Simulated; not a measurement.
Theory: DFT PBE, scalar-relativistic, plane waves, PAW. Settings: cutoff 420 eV, Γ-centred meshes spaced at most about 0.3 Å⁻¹, and about 0.25 Å⁻¹ or finer for metals (2π included), Gaussian smearing. No spin polarisation.

Each guess is relaxed in cell and atoms at zero pressure, on a coarse mesh first where it starts far from rest and then on a converged one. The steps can't lower the symmetry of the start, but it can rise. Energies are static (0 K, no zero-point motion).

Two unrelaxed guesses for Te₄W:

A.

```xyz
5
Lattice="4.4975 0.0000 0.0000 0.0000 4.4975 0.0000 0.0000 0.0000 8.3826" Properties=species:S:1:pos:R:3 pbc="T T T"
Te    2.2487    2.2487    2.3959
Te    2.2487    2.2487    5.9867
Te    0.0000    0.0000    0.0000
Te    2.2487    2.2487    0.0000
W     0.0000    0.0000    4.1913
```

B.

```xyz
5
Lattice="3.1107 1.7959 4.7143 -3.1107 1.7959 4.7143 0.0000 -3.5919 4.7143" Properties=species:S:1:pos:R:3 pbc="T T T"
Te    0.0000    1.7959    4.7143
Te   -1.5553   -0.8980    4.7143
Te    1.5553   -0.8980    4.7143
Te    0.0000    0.0000    7.0715
W     0.0000    0.0000    0.0000
```

Problem. Do they relax into the same structure? If not, which is lower?

Solution. No. A ends lower, by 0.52 eV/atom. A: P4/mmm at 33.9 Å³/atom → P4/mmm at 31.4 Å³/atom; B: R-3m at 31.6 Å³/atom → R-3m at 35.6 Å³/atom. Counting Te atoms around W (those within 1.25 times the shortest such distance or 1.15 times the sum of covalent radii), the end of A has W 8 and the end of B has W 6. The end of A holds Te–Te nets (shortest 2.75 Å); in the end of B the shortest Te–Te distance is 3.04 Å, near bonding range too. End of A. Conventional cell: a = 3.885 Å, c = 10.404 Å. Around Te on a site of symmetry 4mm lie 1 Te at 3.02 Å, 4 W at 3.14 Å, 1 Te at 3.69 Å and 4 Te at 3.89 Å; Te on a site of symmetry 4/mmm has 4 Te at 2.75 Å; around W lie 8 Te at 3.14 Å and 4 W at 3.89 Å; 1 more site not described. End of B. Conventional cell: a = 6.085 Å, c = 16.668 Å. Te on a site of symmetry 2/m has 4 Te at 3.04 Å, 2 W at 3.04 Å and 2 Te at 3.29 Å; around Te on a site of symmetry -3m lie 6 Te at 3.29 Å; W is surrounded by 6 Te at 3.04 Å.

Ends held by symmetry can be saddle points. Neither end is the lowest form computed: that has space group P-1 (No. 2) and lies 0.83 eV/atom below the better end. Even the lowest of the cells shown lies +0.85 eV/atom against the elements. No dispersion correction is applied, so the spacing and binding between layers, chains or molecules are poorly described (P4/mmm), and this can change margins and order among such cells. These runs have no spin–orbit coupling, which can matter for Te and W.

Some types were kept out of the candidates beforehand, so the set may lack a known form.
